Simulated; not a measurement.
The calculation used an electronic-structure code, DFT PBE, scalar-relativistic, plane waves, PAW. Settings: cutoff 420 eV, Γ-centred meshes spaced at most about 0.3 Å⁻¹, and about 0.25 Å⁻¹ or finer for metals (2π included), Gaussian smearing. Collinear spin in cells that started with moments and kept them past the coarse steps, no spin elsewhere.

All energies are static (0 K, no zero-point motion).

Two forms of TiClF3 were relaxed alike.

1. (site moments Ti 0.6; Cl -0.8 μB)

```
CELL_PARAMETERS angstrom
3.41474 0.00000 0.00000
-1.70737 2.95725 0.00000
0.00000 0.00000 8.36835
ATOMIC_POSITIONS crystal
Ti 0.33333 0.66667 0.00000
Cl 0.00000 0.00000 0.50000
F 0.66667 0.33333 0.14246
F 0.66667 0.33333 0.85754
F 0.00000 0.00000 0.00000
```

2. (site moments Ti 0.4; Cl -0.4 μB)

```
CELL_PARAMETERS angstrom
4.01529 0.00000 0.00000
0.00000 4.01529 0.00000
0.00000 0.00000 4.01529
ATOMIC_POSITIONS crystal
Ti 0.50000 0.50000 0.50000
Cl 0.00000 0.00000 0.00000
F 0.50000 0.50000 0.00000
F 0.00000 0.50000 0.50000
F 0.50000 0.00000 0.50000
```

Question: Which would you expect to be lower, and how large is the difference?

Answer: Cell 2 is lower, by 286 meV/atom. Cell 1 has space group P-6m2 (No. 187), 16.9 Å³/atom and no gap on its mesh; cell 2 has the cubic perovskite type, space group Pm-3m (No. 221), 12.9 Å³/atom and no gap. Counting Cl or F atoms around Ti (for each partner element, those within 1.25 times its shortest distance or 1.15 times the sum of covalent radii, where it is the nearest in units of that sum or under 1.3; a plus sign parts groups by distance over the sum of covalent radii), cell 1 has Ti 3+6 and cell 2 has Ti 6. Both come from invented guesses.

No dispersion correction is applied, so the spacing and binding between layers, chains or molecules are poorly described (P-6m2), and this can change margins and order among such cells. In such compounds of Ti a zero gap at this level may well be an artefact, since no Hubbard U is applied. Another magnetic order may lie lower. Cells relaxed within their symmetry can be saddle points.

Timing: of two of the runs behind this (PBE cell relaxation; inputs of 5 atoms), the shorter took 56 s of wall time and the longer 9.9 min, on one thread of Arm Neoverse N1. Launch command: `dft run input.yaml --threads 1 --pin off --max-ram 2560MiB --backend cpu --events-out ev --progress --plain --runs-dir out`. The hosts were shared, so the times are rough. The program was a development build.
